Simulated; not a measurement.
**In2GaN3: the band gap up the ladder of functionals**

The task here is to estimate one member of a computed series from the others.

The runs shown are made with an electronic-structure code. PAW datasets, plane waves. Values at 0 K without nuclear motion; spin polarisation is off, and the phase may be a hypothetical one.

## The structure to begin with

The cell was relaxed beforehand with r2SCAN.

The symmetry is Imm2 (No. 44, orthorhombic); conventional cell a = 3.399 Å, b = 10.252 Å, c = 4.845 Å, 14.07 Å³ an atom. Ga has 4 N at 1.94–2.00 Å; N has 2 Ga at 2.00 Å and 2 In at 2.17 Å; In has 4 N at 2.15–2.17 Å; N has 1 Ga at 1.94 Å and 3 In at 2.15–2.16 Å.

The structure in full:

```cif
data_structure
_symmetry_space_group_name_H-M 'Imm2'
_symmetry_Int_Tables_number 44
_cell_length_a 3.3995
_cell_length_b 10.2524
_cell_length_c 4.8454
_cell_angle_alpha 90.000
_cell_angle_beta 90.000
_cell_angle_gamma 90.000
_cell_volume 168.88
loop_
_atom_site_label
_atom_site_type_symbol
_atom_site_symmetry_multiplicity
_atom_site_Wyckoff_symbol
_atom_site_fract_x
_atom_site_fract_y
_atom_site_fract_z
_atom_site_occupancy
Ga1 Ga 2 a 0.00000 0.00000 0.00233 1
N1 N 2 b 0.50000 0.00000 0.78454 1
In1 In 4 d 0.50000 0.16374 0.50088 1
N2 N 4 d 0.00000 0.15591 0.23068 1
```

The first run:

input.yaml

```yaml
crystal:
  lattice:
    - [-1.6997382648, 5.1262183944, 2.4227206033]
    - [1.6997382648, -5.1262183944, 2.4227206033]
    - [1.6997382648, 5.1262183944, -2.4227206033]
  atoms:
    - { symbol: Ga, position: [0.0023340537, 0.0023340537, 0.0] }
    - { symbol: "N", position: [0.7845439581, 0.2845439581, 0.5] }
    - { symbol: In, position: [0.6646178095, 0.0008821345, 0.663735675] }
    - { symbol: "N", position: [0.3865851442, 0.2306788596, 0.1559062846] }
    - { symbol: In, position: [0.3371464595, 0.0008821345, 0.336264325] }
    - { symbol: "N", position: [0.074772575, 0.2306788596, 0.8440937154] }
kpoints:
  mp_grid: { grid: [10, 10, 10] }
  band_path:
    path:
      - [[0.0, 0.0, 0.0], [0.5, -0.5, 0.5], [0.2774858962076, -0.2774858962076, 0.7225141037924]]
      - [[-0.2774858962076, 0.2774858962076, 0.2774858962076], [0.0, 0.0, 0.0], [0.305840907116, 0.305840907116, -0.305840907116]]
      - [[0.694159092884, -0.305840907116, 0.305840907116], [0.5, -0.5, 0.5]]
      - [[0.0, 0.0, 0.0], [6.625786829945e-17, 0.5, -6.625786829945e-17], [0.25, 0.25, 0.25], [0.5, 3.091837183874e-17, -3.091837183874e-17], [0.0, 0.0, 0.0], [2.055930913621e-17, -2.055930913621e-17, 0.5], [0.25, 0.25, 0.25]]
    npoints: 10
hamiltonian:
  xc: pbe
scf:
  occupations: { method: fermi_dirac, width: 0.02 }
  n_extra_bands: 5
output:
  forces: true
  stress: true
  eigenvalues: true
```

On the command line:

```sh
> dft run input.yaml --threads 2 --pin off --max-ram 20275MiB --backend cpu --events-out ev --progress --plain --runs-dir out
```

Among the steps run: Band structure with PBE; Single point with r2SCAN; HSE06; PBE+SOC at the same geometry.

One of the session's tables, all rows but one given; the rest of the session is left out.

| level | gap (eV) |
| --- | --- |
| PBE | 0.05 |
| r2SCAN | 0.35 |
| HSE06 | 1.03 |
| PBE+SOC | ? |

Estimate the missing values for PBE+SOC.

**Answer.** gap (eV): 0.06. In the column «gap (eV)» it lies between PBE (0.05) and r2SCAN (0.35).

Meshes: PBE 10×10×10, r2SCAN 10×10×10, HSE06 6×6×6, PBE+SOC 10×10×10

In words: The gap runs from 0.05 eV (PBE) to 1.03 eV (HSE06). PBE reaches 5 % of the HSE06 value, and r2SCAN 34 %.

Caveats from the session: Warnings in the runs' records: stress scf threshold loose, stress exchange threshold loose.

Run times: 4 timed runs behind this (inputs of 6 atoms) took 20 s to 2.3 min of wall time each, on 2 threads of AMD EPYC 7R13 (Zen 3), plus one NVIDIA H100 GPU for 2 of the runs. Of these: PBE band structure, 20 s on 2 threads; r2SCAN single point, 40 s on 2 threads; HSE06 single point, 2.3 min on one NVIDIA H100 GPU, with 2 threads. The times give a sense of scale, and aren't a controlled comparison. The hosts were shared, and the program was a development build.
